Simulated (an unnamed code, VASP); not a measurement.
# One calculation of Ni, two programs

```xyz
1
Lattice="2.4130 0.0000 0.0000 0.0000 2.4130 0.0000 0.0000 0.0000 2.4130" Properties=species:S:1:pos:R:3 pbc="T T T"
Ni    0.0000    0.0000    0.0000
```

Alike in both runs: task single point; functional RPBE; k mesh 22 × 22 × 22; occupations fermi-dirac, width 0.1 eV; no spin polarisation.

|  | VASP | unnamed code |
| --- | --- | --- |
| version | VASP 6.6.1 | unnamed code |
| potentials or method | VASP PAW PBE potentials, release 64 (Ni) | plane waves (420 eV) with PAW, scalar-relativistic |
| plane-wave cutoff (eV) | 520 | 420 |
| valence electrons in the cell | 10 | 18 |

The unnamed code gave:

| Quantity | Value |
| --- | --- |
| pressure (GPa) | -8.3 |

Estimate VASP's values.

pressure (GPa): -8.0.

With one functional, cell and mesh, what is left measures potentials, basis and numerics. The two sets of potentials don't hold the same shells in valence.

Caveats: the PAW data sets were made with another functional, which shifts forces and pressure a little (VASP); the run has no spin polarisation. Spin polarisation is off, so any magnetic state and its effect on volume and gap are missing.
